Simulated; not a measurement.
# TiAg, a known structure type with other elements, at an estimated volume

```
Ti Ag
1.0
     2.79451    0.00000    0.00000
     0.00000    2.79451    0.00000
     0.00000    0.00000    8.61639
Ti Ag
2 2
Direct
  0.00000 0.50000 0.60800
  0.50000 0.00000 0.39200
  0.00000 0.50000 0.13000
  0.50000 0.00000 0.87000
```

Level: PBE, no spin polarisation; 420 eV; 12×12×4 Γ-centred mesh; fermi-dirac occupations (width 0.1313 eV); the program, fixed geometry.

(1) Is it stable against the elements?

(2) Metal or insulator?

(3) What does the stress say?

(4) Where is the largest force?

Origin: a known structure type with other elements, at an estimated volume, so it need not be a known compound.

## Answers

(1) -0.04 eV an atom against the elements' usual phases (free molecules for gases, crystals otherwise, with no correction for O₂ or N₂), too near zero to call. Relaxing would lower it.

(2) It is a metal, with about 2.5 states/eV a cell as the mean within 0.25 eV of the Fermi level, mostly Ti d (63 %).

(3) The pressure is 5.7 GPa (compression positive), so with the atoms held at these fractions the cell would first expand; the forces are large, so a full relaxation may end otherwise. The principal stresses 3.1, 7.1, 7.1 GPa differ, so its shape would change too.

(4) The largest is on Ti1 (and as large on other atoms): 0.85 eV/Å, components (0.00, 0.00, 0.85). It makes 133° with the line to a nearest neighbour, Ti2 at 2.71 Å.

The run behind this (4 atoms in its input) needed 38 s on one thread (processor not recorded). The program was a development build.
